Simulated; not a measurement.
**Niobium, bcc under LDA: how the cold (Marzari-Vanderbilt) smearing moves the result**

How small must the cold (Marzari-Vanderbilt) smearing width be for energy and pressure to settle? The geometry was relaxed under LDA beforehand and stays fixed; 7 values are run, from 0.01 to 1.0 eV. Wanted are the values from which on the energy stays within 10 and 1 meV/atom, and the pressure within 0.5 GPa, of the narrowest run. Within the series other settings stay, but some runs also write fields, which adds to their time. Spin polarisation is left out.

Method: DFT LDA, plane waves with PAW, scalar-relativistic.

## Step 1: Starting point

The structure is cubic, space group Im-3m (No. 229). The conventional cell has a = 3.246 Å, b = 3.246 Å, c = 3.246 Å, α = 90.00°, β = 90.00°, γ = 90.00°. Nb (site symmetry m-3m) has 8 Nb at 2.81 Å as nearest neighbours.

As a file:

```
Nb
1.0
    -1.62311    1.62311    1.62311
     1.62311   -1.62311    1.62311
     1.62311    1.62311   -1.62311
Nb
1
Direct
  0.00000 0.00000 0.00000
```

## Step 2: Width 0.01 eV

The run at 0.01 eV.

File input.yaml:

```yaml
crystal:
  lattice:
    - [-1.6231103068, 1.6231103068, 1.6231103068]
    - [1.6231103068, -1.6231103068, 1.6231103068]
    - [1.6231103068, 1.6231103068, -1.6231103068]
  atoms:
    - { symbol: Nb, position: [0.0, 0.0, 0.0] }
hamiltonian:
  xc: lda
  pseudopotentials:
    kind: paw
    paw:
      Nb: "pseudopotentials/Nb.paw"
basis:
  ecutwfc: 420
  fft_grid_basis: typed
kpoints:
  mp_grid: { grid: [14, 14, 14], shift: [0, 0, 0] }
magnetization:
  spin_polarized: false
scf:
  occupations: { method: cold, width: 0.01 }
  lower_state_search: "off"
output:
  stress: true
```

On the command line:

```sh
> dft run input.yaml --threads 2 --pin off --max-ram 5120MiB --backend cpu --events-out ev --progress --plain --runs-dir out
```

## Step 3: Width 0.03 eV

The run at 0.03 eV.

input.yaml: that of step 2 with these lines changed.

```diff
@@ -21,3 +21,3 @@
 scf:
-  occupations: { method: cold, width: 0.01 }
+  occupations: { method: cold, width: 0.03 }
   lower_state_search: "off"
@@ -25 +25,5 @@
   stress: true
+  write_density: true
+  write_potential: true
+  elf: true
+  volumetric_format: npy
```

## Step 4: Width 0.1 eV

The run at 0.1 eV.

input.yaml: that of step 3 with these lines changed.

```diff
@@ -21,3 +21,3 @@
 scf:
-  occupations: { method: cold, width: 0.03 }
+  occupations: { method: cold, width: 0.1 }
   lower_state_search: "off"
@@ -25,5 +25 @@
   stress: true
-  write_density: true
-  write_potential: true
-  elf: true
-  volumetric_format: npy
```

## Step 5: Width 0.2 eV

The run at 0.2 eV.

input.yaml: that of step 4 with these lines changed.

```diff
@@ -21,3 +21,3 @@
 scf:
-  occupations: { method: cold, width: 0.1 }
+  occupations: { method: cold, width: 0.2 }
   lower_state_search: "off"
```

## Step 6: Width 0.3 eV

The run at 0.3 eV.

input.yaml: that of step 5 with these lines changed.

```diff
@@ -21,3 +21,3 @@
 scf:
-  occupations: { method: cold, width: 0.2 }
+  occupations: { method: cold, width: 0.3 }
   lower_state_search: "off"
@@ -25 +25,5 @@
   stress: true
+  write_density: true
+  write_potential: true
+  elf: true
+  volumetric_format: npy
```

## Step 7: Width 0.6 eV

The run at 0.6 eV.

input.yaml: that of step 6 with these lines changed.

```diff
@@ -21,3 +21,3 @@
 scf:
-  occupations: { method: cold, width: 0.3 }
+  occupations: { method: cold, width: 0.6 }
   lower_state_search: "off"
@@ -25,5 +25 @@
   stress: true
-  write_density: true
-  write_potential: true
-  elf: true
-  volumetric_format: npy
```

## Step 8: Width 1.0 eV

The run at 1.0 eV.

input.yaml: that of step 7 with these lines changed.

```diff
@@ -21,3 +21,3 @@
 scf:
-  occupations: { method: cold, width: 0.6 }
+  occupations: { method: cold, width: 1.0 }
   lower_state_search: "off"
```

(Steps that only read results are left out.)

What does the calculation give?

**Answer**, as computed:

| quantity | value |
| --- | --- |
| E(σ → 0) stays within 10 meV/atom of 0.01 eV | up to 1.0 eV |
| E(σ → 0) stays within 1 meV/atom | up to 0.2 eV |
| pressure stays within 0.5 GPa | up to 0.6 eV |
| pressure at 0.01 eV | 0.04 GPa |
| energy of a separate run on a finer mesh (22×22×22) | -5.9 meV/atom from 0.01 eV |

**Reading.** The far end, 1.0 eV, lies -9.5 meV/atom and -0.8 GPa from the yardstick. Over the range F shifts by +10.0 meV/atom, while E(σ → 0) shifts by -9.5. This scheme cancels the term in the square of the width, so F moves little up to 0.2 eV. The mesh (14×14×14) is fixed, so the narrowest widths carry a k-point error of their own. The yardstick itself is unsettled by 5.9 meV/atom against the finer mesh, so the thresholds above hold only within this series, and wider smearing, which averages over more states, can land nearer the fine-mesh value than the narrowest does. The cell taken over is 5 % smaller than the measured one (17.98 Å³/atom, COD).

Time and hardware: 8 timed runs behind this needed 0.53 to 1.4 s of wall time each (median 0.56 s), on 2 threads of Arm Neoverse V2. The hosts were shared, and the program was a development build.
